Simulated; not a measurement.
All numbers below come from DFT PBE, scalar-relativistic, plane waves, PAW. All cells share a 420 eV cutoff and Γ-centred k meshes spaced at most about 0.3 Å⁻¹ (about 0.25 or finer for metals, 2π included). No spin polarisation.

All energies are static (0 K, no zero-point motion).

Compare these two cells of BP4, each relaxed at this level.

1.

```cif
data_structure
_symmetry_space_group_name_H-M 'P-6m2'
_symmetry_Int_Tables_number 187
_cell_length_a 3.1716
_cell_length_b 3.1716
_cell_length_c 11.0321
_cell_angle_alpha 90.000
_cell_angle_beta 90.000
_cell_angle_gamma 120.000
_cell_volume 96.10
loop_
_atom_site_label
_atom_site_type_symbol
_atom_site_symmetry_multiplicity
_atom_site_Wyckoff_symbol
_atom_site_fract_x
_atom_site_fract_y
_atom_site_fract_z
_atom_site_occupancy
B1 B 1 f 0.66667 0.33333 0.50000 1
P1 P 2 h 0.33333 0.66667 0.14127 1
P2 P 1 b 0.00000 0.00000 0.50000 1
P3 P 1 e 0.66667 0.33333 0.00000 1
```

2.

```cif
data_structure
_symmetry_space_group_name_H-M 'I-43m'
_symmetry_Int_Tables_number 217
_cell_length_a 5.2653
_cell_length_b 5.2653
_cell_length_c 5.2653
_cell_angle_alpha 90.000
_cell_angle_beta 90.000
_cell_angle_gamma 90.000
_cell_volume 145.97
loop_
_atom_site_label
_atom_site_type_symbol
_atom_site_symmetry_multiplicity
_atom_site_Wyckoff_symbol
_atom_site_fract_x
_atom_site_fract_y
_atom_site_fract_z
_atom_site_occupancy
B1 B 2 a 0.00000 0.00000 0.00000 1
P1 P 8 c 0.21643 0.21643 0.21643 1
```

**Question.** Which is lower in energy, and by how much?

**Answer.** Cell 1 is lower, by 242 meV/atom. Cell 1 has space group P-6m2 (No. 187), 19.2 Å³/atom and no gap on its mesh; cell 2 has space group I-43m (No. 217), 14.6 Å³/atom and no gap. Counting P atoms around B (those within 1.25 times the shortest such distance or 1.15 times the sum of covalent radii, 1.27 where that leaves under three), cell 1 has B 3 and cell 2 has B 4. Cell 1 holds P–P nets (shortest 2.40 Å); in cell 2 the shortest P–P distance is 2.68 Å, near bonding range too. Even the lower one lies +0.41 eV/atom against the reference forms of the elements (uncorrected), so neither is stable at this level. In cell 1, B is surrounded by 3 P at 1.83 Å; P on a site of symmetry 3m has 3 P at 2.40 Å; P on a site of symmetry -6m2 has 3 B at 1.83 Å; 1 more site not described. In cell 2, around B lie 4 P at 1.97 Å and 4 P at 2.59 Å; around P lie 1 B at 1.97 Å and 1 B at 2.59 Å. Both come from invented guesses.

No dispersion correction is applied, so the spacing and binding between layers, chains or molecules are poorly described (P-6m2), and this can change margins and order among such cells. In P-6m2, I-43m an odd number of electrons in the primitive cell allows no gap without spin; a larger cell or a magnetic state could open one. Cells relaxed within their symmetry can be saddle points.
